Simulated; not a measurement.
Input

```yaml
crystal:
  lattice:
    - [2.4562692664, 0.0, 0.0]
    - [0.0, 2.4562692664, 0.0]
    - [0.0, 0.0, 2.4562692664]
  atoms:
    - { symbol: P, position: [0.0, 0.0, 0.0] }
hamiltonian:
  xc: rpbe
  pseudopotentials:
    kind: paw
    paw:
      P: "pseudopotentials/P.paw"
basis:
  ecutwfc: 420
  fft_grid_basis: typed
kpoints:
  mp_grid: { grid: [21, 21, 21], shift: [0, 0, 0] }
magnetization:
  spin_polarized: false
scf:
  occupations: { method: fermi_dirac, width: 0.1 }
output:
  write_density: true
  write_potential: true
  elf: true
  volumetric_format: npy
```

and its output:

```
Engine: dft, aarch64-unknown-linux-gnu
Pseudopotentials: kind: paw
Pseudopotential: P, paw, valence charge 5, recommended cutoff 420 eV (normal) 
Functional definition: RPBE
  parameter kappa = 0.804
  parameter beta = 0.06672455060314922
  exchange = rpbe_x(kappa = kappa, mu = beta*pi^2/3)
  correlation = pbe_c(beta = beta)
Crystal: 1 atoms, lattice volume = 14.819 Å³
Basis set: ecut = 420 eV, 257 PW (Γ)
Bands: 7, of which v1, the nominal top of the filled ones, is band 3 counted from 1 (2 counted from 0)
Symmetry: 48 space group operations
Space group: Pm-3m (ITA 221), of the structure as read, at distance tolerance 2.5e-5 Å
k-points: 286 of 9261
Non-local potential: P, projectors of the file, l = 0: 2, l = 1: 2, l = 2: 2
PAW form: soft (Blöchl's): semilocal exchange-correlation on the pseudo side does not see the compensation charge
PAW frozen core: P, regenerated for the run's functional, and the local potential with it (the file was generated under x = pbe(κ = 0.804, μ = 0.2195149727645171), c = pbe(β = 0.06672455060314922))
PAW one-centre angular grid: P, 110 points (default); XC on 64 Gauss nodes
Initial density: superposition of atomic densities (neutral atoms: chi_scale 0, normalization atom), corrected by the library's trained network
Initial wavefunctions: pseudopotential atomic-orbital guess
Functional: x = rpbe, c = pbe(β = 0.06672455060314922)
SCF iter   1: F=—  HF=-758.778452 eV  |F-HF|=—  |Δ(HF+E_count)|=         —  Δρ=3.35e-3  dr2=8.33e-4  ethr=1.77e-3  ⟨swp⟩=6.0  Hψ=18572  notcnv=0
SCF iter   2: F=—  HF=-758.778519 eV  |F-HF|=—  |Δ(HF+E_count)|=   6.71e-5  Δρ=1.66e-3  dr2=2.03e-4  ethr=1.67e-5  ⟨swp⟩=1.7  Hψ=4577  notcnv=0
SCF iter   3: F=—  HF=-758.778565 eV  |F-HF|=—  |Δ(HF+E_count)|=   4.58e-5  Δρ=2.07e-4  dr2=8.02e-6  ethr=4.05e-6  ⟨swp⟩=2.0  Hψ=2644  notcnv=0
SCF iter   4: F=—  HF=-758.778564 eV  |F-HF|=—  |Δ(HF+E_count)|=   1.31e-6  Δρ=1.25e-4  dr2=2.94e-6  ethr=1.60e-7  ⟨swp⟩=1.0  Hψ=1939  notcnv=0
iter 5 did not close the SCF: its close was put off for the readings that it lacked (scf_convergence_deferred on its scf_iter line)
SCF iter   5: F=-758.778563 eV  HF=-758.778563 eV  |F-HF|=1.54e-8  |Δ(HF+E_count)|=   7.36e-7  Δρ=7.35e-6  dr2=2.14e-9  ethr=5.88e-8  ⟨swp⟩=2.0  Hψ=2644  notcnv=0
SCF iter   6: F=-758.778563 eV  HF=-758.778563 eV  |F-HF|=6.93e-11  |Δ(HF+E_count)|=   1.70e-8  Δρ=1.84e-6  dr2=5.66e-10  ethr=4.29e-11  ⟨swp⟩=2.7  Hψ=10052  notcnv=0
SCF 1 converged in 6 iterations: F = -758.778563 eV  dr2 = 5.66e-10
SCF converged after 6 iterations
Free energy (F): -758.778563 eV
Harris-Foulkes:  -758.778563 eV  (|F-HF|=6.93e-11)
Internal energy: -758.771017 eV  (E = F + TS)
E sigma→0 (E₀):  -758.774790 eV
Entropy (-TS):   -0.007545 eV (-7.545 meV/atom)
Fermi energy:    10.864559 eV
--- Per-component energies (eV) ---
  E_band       = 20.788050
  E_kinetic    = 70.947549
  E_local      = -25.884076  (includes V_loc(G=0)·N_el)
  E_nonlocal   = 32.554511
  E_hartree    = 5.796335
  E_xc         = -61.966565
  E_vxc        = -61.422804  (∫ρ·V_xc dr)
  E_paw        = -572.270886  (= ΣΔE_a)
  E_vpaw       = -6.999908  (= ΣTr[D̂ρ^β])
  E_aug_tail   = 0.000003  (compensation charges beyond the density's cutoff)
  E_ewald      = -207.917340
  E_core_change = -0.030550  (= ΣΔE_core)
  E_smearing   = -0.007545  (= −TS)
  E_closure    = 0.000000  (closes the sum)
  Σ components = -758.778563   (vs F -758.778563, Δ=0.00e0)
--- Band table (eV; the first three rows and the last of 286) ---
  k-point 0: bands = ["-5.5015", "15.7772", "15.7772", "15.7772", "17.5598", "17.5598", "25.0276"]
  k-point 1: bands = ["-5.4504", "14.7084", "15.8173", "15.8173", "17.6000", "18.5644", "25.2016"]
  k-point 2: bands = ["-5.2977", "13.0646", "15.9371", "15.9371", "17.7190", "19.9895", "25.7446"]
  k-point 285: bands = ["7.8790", "8.6497", "8.6497", "9.7016", "15.5744", "15.6065", "15.6065"]
```

The run behind this took 1.3 s of wall time on 2 threads of Arm Neoverse V2. The host was shared with other jobs. The program was a development build.
